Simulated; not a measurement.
Method: DFT PBE, scalar-relativistic, plane waves, PAW. Settings: cutoff 420 eV, Γ-centred meshes spaced at most about 0.3 Å⁻¹ (2π included), Gaussian smearing. No spin polarisation.

Temperature and zero-point effects are left out.

Two relaxed structures of Mg₃Te₂O:

A.

```
CELL_PARAMETERS angstrom
6.60323 -3.36907 0.00000
6.60323 3.36907 0.00000
0.00000 0.00000 6.16850
ATOMIC_POSITIONS crystal
Mg 0.45863 0.80743 0.25000
Mg 0.19257 0.54137 0.25000
Mg 0.00000 0.00000 0.00000
Mg 0.80743 0.45863 0.75000
Mg 0.54137 0.19257 0.75000
Mg 0.00000 0.00000 0.50000
Te 0.10257 0.59288 0.75000
Te 0.89743 0.40712 0.25000
Te 0.40712 0.89743 0.75000
Te 0.59288 0.10257 0.25000
O 0.18940 0.81060 0.25000
O 0.81060 0.18940 0.75000
```

B.

```
CELL_PARAMETERS angstrom
7.26095 0.00000 0.00000
-3.63047 6.28817 0.00000
0.00000 0.00000 6.38749
ATOMIC_POSITIONS crystal
Mg 0.73678 0.00000 0.00000
Mg 0.00000 0.73678 0.00000
Mg 0.26322 0.26322 0.00000
Te 0.33333 0.66667 0.00000
Te 0.66667 0.33333 0.00000
O 0.00000 0.00000 0.00000
```

**Question.** Which is lower in energy, and by how much?

**Answer.** A is lower, by 0.30 eV/atom. A has space group Cmcm (No. 63), 22.9 Å³/atom and a gap of 1.67 eV on its mesh; B has space group P-62m (No. 189), 48.6 Å³/atom and a gap of 1.54 eV. Counting O or Te atoms around Mg (for each partner element, those within 1.25 times its shortest distance or 1.15 times the sum of covalent radii, where it is the nearest in units of that sum or under 1.3; a plus sign parts groups by distance over the sum of covalent radii; a slash parts the counts of unlike sites), A has Mg 5/2+4 and B has Mg 3. Both come from invented guesses.

Weakly bound directions are ill-defined at this level, which has no dispersion term (P-62m), and this can change margins and order among such cells. Spin–orbit coupling, which can matter for Te, is left out. Kohn–Sham gaps at this level usually fall short of measured ones. The missing spin–orbit coupling can work the other way here. Cells relaxed within their symmetry can be saddle points.
